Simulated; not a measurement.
## Polymorphs and borrowed structures of Ba3MgTe4

Ba3MgTe4 was placed in 7 structures, borrowed from other compounds or built from prototypes, and relaxed with PBEsol and then r2SCAN+rVV10 in a plane-wave code, symmetry kept. Energies are static, from a final single point; gaps are the least over its mesh and special points. The cells were built from prototypes, so some may not be known phases; spin polarisation is off.

```
                 start  ends in  volume (Å³/atom)  energy, r2SCAN+rVV10 (meV/atom)  gap, r2SCAN+rVV10 (eV)    shaken (PBEsol)
Mg3NiO4 type (No. 221)    Pm-3m             39.99                               78                    0.32       falls 63 meV
Li3SbS4 type (No. 121)    I-42m             41.22                              133                    2.22      falls 124 meV
Li3TaO4 type (No. 139)   I4/mmm             39.63                               29                    1.99       falls 24 meV
 Ca3CdO4 type (No. 65)     Cmmm             38.96                               17                    1.81  returns (8 atoms)
Na3PSe4 type (No. 217)    I-43m             36.15                                0                    1.88  returns (8 atoms)
 Li3VS4 type (No. 215)    P-43m             67.45                              265                    3.07  returns (8 atoms)
 Sr3PbS4 type (No. 47)     Pmmm             39.26                               23                    1.77       falls 11 meV
```
Energies count from the lowest cell; the last column tells what a randomly displaced small cell does when relaxed without symmetry, which tests only the distortions that fit it.

Of the symmetric cells the lowest is the one started from Na3PSe4 type (No. 217), which ends in I-43m (No. 217), 17 meV an atom below the next (Ca3CdO4 type (No. 65)). With PBEsol some shaken cells land within 15 meV an atom of the lowest symmetric one. Other structures, not tried here, could lie lower.

The cells shaken are PBEsol's, whose volumes can differ from those tabled by ten per cent. The falls are PBEsol's, in meV an atom on the shaken cell's own mesh; a cell that falls isn't a minimum, and its place in the table may change once it distorts.

The cells in order of energy (the first three):
- Na3PSe4 type (No. 217): I-43m, 36.15 Å³ an atom. Around Ba lie 8 Te at 3.43–3.91 Å; around Mg lie 4 Te at 2.88 Å; around Te lie 1 Mg at 2.88 Å and 6 Ba at 3.43–3.91 Å.
- Ca3CdO4 type (No. 65): Cmmm, 38.96 Å³ an atom. Ba is surrounded by 6 Te at 3.58–3.59 Å; Ba is surrounded by 6 Te at 3.39–3.41 Å; Mg is surrounded by 6 Te at 3.20–3.21 Å; Te is surrounded by 1 Mg at 3.21 Å and 5 Ba at 3.39–3.58 Å; Te is surrounded by 2 Mg at 3.20 Å and 4 Ba at 3.41–3.59 Å.
- Sr3PbS4 type (No. 47): Pmmm, 39.26 Å³ an atom. Ba is surrounded by 6 Te at 3.33–3.45 Å; Ba is surrounded by 6 Te at 3.44–3.62 Å; Mg is surrounded by 6 Te at 3.15–3.44 Å; Te is surrounded by 6 Ba at 3.43–3.44 Å; Te is surrounded by 2 Mg at 3.15 Å and 4 Ba at 3.45–3.62 Å; Te is surrounded by 4 Ba at 3.33 Å and 2 Mg at 3.44 Å.

The lowest symmetric cell:
```
Ba Mg Te
1.0
    -4.16599    4.16599    4.16599
     4.16599   -4.16599    4.16599
     4.16599    4.16599   -4.16599
Ba Mg Te
3 1 4
Cartesian
  4.1660 0.0000 0.0000
  0.0000 4.1660 0.0000
  0.0000 0.0000 4.1660
  0.0000 0.0000 0.0000
  -1.6619 1.6619 1.6619
  1.6619 -1.6619 1.6619
  1.6619 1.6619 -1.6619
  2.5041 2.5041 2.5041
```

Spin-orbit coupling is left out, which matters wherever the heavy atoms make up the band edges.

For some runs the program warns that the potential is rough where the density is thin, which bears on the empty states there.

Wall time of the runs with 8 atoms in the input: r2SCAN+rVV10 single point (7 runs), 15 to 47 s each; PBEsol relaxation (14 runs), 13 s to 3.1 min each; r2SCAN+rVV10 relaxation (7 runs), 37 s to 2.4 min each. They ran on 4 threads of various Arm Neoverse and Intel Xeon processors. Launch command: `dft run input.yaml --threads 4 --pin off --max-ram 4608MiB --backend cpu --events-out ev --progress --plain --runs-dir out`. This isn't a like-for-like benchmark. The hosts were shared, so the times are rough. The program was a development build.
